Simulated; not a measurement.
Structures of RbCaCl3: which is lowest?

Plane-wave DFT with scalar-relativistic PAW potentials, cutoff 420 eV, Γ-centred meshes chosen by cell and gap, Gaussian smearing with energies taken to zero width. Every cell was relaxed (cell and atoms) in a run of its own, within the symmetry of its start. Functional: PBE.

Relaxed structures (starts from databases or built by putting these elements on another compound's sites):
A. Pm-3m, 5 atoms in the computed cell, a = 5.423 Å; sites (symmetry × multiplicity) Rb m-3m × 1, Ca m-3m × 1, Cl 4/mm.m × 3; start: built
B. I4mm, 5 atoms in the computed cell, a = 5.326 Å, c = 18.752 Å; sites (symmetry × multiplicity) Rb 4mm × 2, Ca 4mm × 2, Cl 2mm. × 4 + 4mm × 2; start: built

Rank them by energy. Could pressure change the order?

| structure | group | E − E(lowest) (meV/atom) | V (Å³/atom) | gap on mesh (eV) |
| --- | --- | --- | --- | --- |
| A | Pm-3m | 0.0 | 31.89 | 4.96 |
| B | I4mm | 116 | 53.19 | 4.76 |

A is lowest, 116 meV/atom under B. The lowest is also the densest of these, so pressure wouldn't bring one of the others in at first order. Other structures may lie lower than all of these, and vibrations aren't counted.

Time and hardware: of two timed runs behind this (PBE cell relaxation; inputs of 5 atoms), the shorter needed 5.9 s of wall time and the longer 74 s, on one thread of Arm Neoverse N1 or Arm Neoverse V1. The hosts were shared, and the program was a development build.
